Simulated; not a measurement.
An ordered 6-atom cell of AlIn2As3 on the zincblende lattice (Imm2), relaxed with r2SCAN. Space group Imm2 (No. 44), orthorhombic; a = 4.212 Å, b = 12.633 Å, c = 5.960 Å in the conventional setting, 26.43 Å³ an atom. Al is surrounded by 4 As at 2.45–2.49 Å; As is surrounded by 2 Al at 2.49 Å and 2 In at 2.65 Å; In is surrounded by 4 As at 2.63–2.65 Å; As is surrounded by 1 Al at 2.45 Å and 3 In at 2.63–2.64 Å.

```cif
data_structure
_symmetry_space_group_name_H-M 'P 1'
_symmetry_Int_Tables_number 1
_cell_length_a 7.2950
_cell_length_b 7.2950
_cell_length_c 7.2950
_cell_angle_alpha 146.439
_cell_angle_beta 60.031
_cell_angle_gamma 131.776
_cell_volume 158.58
loop_
_atom_site_label
_atom_site_type_symbol
_atom_site_fract_x
_atom_site_fract_y
_atom_site_fract_z
_atom_site_occupancy
Al1 Al 0.00030 0.00030 0.00000 1
As1 As 0.77610 0.27610 0.50000 1
In1 In 0.66435 0.00022 0.66413 1
As2 As 0.39554 0.23658 0.15896 1
In2 In 0.33609 0.00022 0.33587 1
As3 As 0.07762 0.23658 0.84104 1
```

3 runs of a PAW code on this cell differ in the functional (and in the settings that go with it). Levels are in eV from each run's valence top; v1 is the last filled band, c1 the first empty one.

Run A, mean stress 0.0 GPa (compression positive):

| point | v2 | v1 | c1 | c2 |
| --- | --- | --- | --- | --- |
| Γ | -0.05 | 0.00 | 1.10 | 2.80 |
| X | -0.68 | -0.24 | 2.01 | 2.69 |
| F₀ | -2.09 | -1.29 | 2.40 | 2.57 |
| Λ₀ | -0.72 | -0.66 | 2.05 | 2.23 |
| R | -1.00 | -0.99 | 1.88 | 4.30 |
| W | -1.41 | -1.25 | 2.85 | 3.33 |

Run B, mean stress 0.0 GPa (compression positive):

| point | v2 | v1 | c1 | c2 |
| --- | --- | --- | --- | --- |
| Γ | -0.06 | 0.00 | 0.81 | 2.47 |
| X | -0.64 | -0.23 | 1.72 | 2.34 |
| F₀ | -1.99 | -1.24 | 2.08 | 2.27 |
| Λ₀ | -0.70 | -0.62 | 1.70 | 1.92 |
| R | -0.96 | -0.95 | 1.55 | 3.91 |
| W | -1.35 | -1.20 | 2.47 | 2.97 |

Run C, mean stress +2.0 GPa (compression positive):

| point | v2 | v1 | c1 | c2 |
| --- | --- | --- | --- | --- |
| Γ | -0.06 | 0.00 | 0.33 | 2.12 |
| X | -0.62 | -0.22 | 1.41 | 2.03 |
| F₀ | -1.93 | -1.20 | 1.78 | 1.96 |
| Λ₀ | -0.68 | -0.60 | 1.32 | 1.52 |
| R | -0.93 | -0.92 | 1.17 | 3.53 |
| W | -1.31 | -1.16 | 2.10 | 2.58 |

Question: Match the runs to PBE, r2SCAN, HSE06.

Answer: A is HSE06, B is r2SCAN, C is PBE. In order of the gap: PBE 0.33, r2SCAN 0.81, HSE06 1.10 eV.

The cell comes from a prototype generator: it can be a known phase or a hypothetical one. Spin polarisation is off.

No spin-orbit coupling is included; it can move band edges with weight on the heavy atoms by tenths of an eV.

The program warns that its thresholds are loose for a hybrid's stress.

Wall times with 6 atoms in the input: PBE band structure, 29 s; r2SCAN single point, 49 s; PBE relaxation, 82 s; r2SCAN relaxation, 86 s; HSE06 single point, 3.6 min. They ran on 4 threads of Arm Neoverse V1. Launch command: `dft run input.yaml --threads 4 --pin off --max-ram 6451MiB --backend cpu --events-out ev --progress --plain --runs-dir out`. The times give a sense of scale, and aren't a controlled comparison. The hosts were shared, so the times are rough. The program was a development build.
